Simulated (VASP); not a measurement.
MgTe (rocksalt): one r²SCAN single-point calculation in two programs

```
Mg Te
1.0
     0.00000    2.97540    2.97540
     2.97540    0.00000    2.97540
     2.97540    2.97540    0.00000
Mg Te
1 1
Direct
  0.00000 0.00000 0.00000
  0.50000 0.50000 0.50000
```

Datasets and cutoffs are each program's own. VASP's cell holds 8 valence electrons and the unnamed code's 26. The unnamed code's stress includes a Pulay correction; VASP's doesn't.

Cutoffs: 520 eV in VASP, 500 eV in the unnamed code. k meshes: 8×8×8 and 8×8×8.

```tsv
	VASP	unnamed code
gap between bands v and c	0.96 eV	1.00 eV
least direct gap	2.82 eV	2.85 eV
pressure	-0.2 GPa	0.0 GPa
```

Band v is the last that the valence electrons fill when counted band by band, and c is the next. Levels in eV from the top of v, the unnamed code:

| point | v−1 | v | c | c+1 |
| --- | --- | --- | --- | --- |
| Γ | 0.00 | 0.00 | 3.07 | 6.54 |
| X | -1.86 | -1.86 | 1.00 | 3.58 |
| K | -3.38 | -1.48 | 2.27 | 5.77 |
| L | -0.54 | -0.54 | 3.82 | 4.96 |
| W | -3.27 | -2.69 | 3.75 | 5.92 |

VASP:

```json
{"point": "Γ", "v−1": "0.00", "v": "0.00", "c": "3.04", "c+1": "6.51"}
{"point": "X", "v−1": "-1.86", "v": "-1.86", "c": "0.96", "c+1": "3.57"}
{"point": "K", "v−1": "-3.39", "v": "-1.49", "c": "2.23", "c+1": "5.75"}
{"point": "L", "v−1": "-0.54", "v": "-0.54", "c": "3.81", "c+1": "4.92"}
{"point": "W", "v−1": "-3.28", "v": "-2.70", "c": "3.73", "c+1": "5.88"}
```

Run time: the r2SCAN single point behind this (2 atoms in its input) needed 44 s of wall time on one MPI rank of Intel Xeon Platinum 8488C. Command: `mpirun -np 1 vasp_std`. The host was shared with other jobs, which can slow a run.
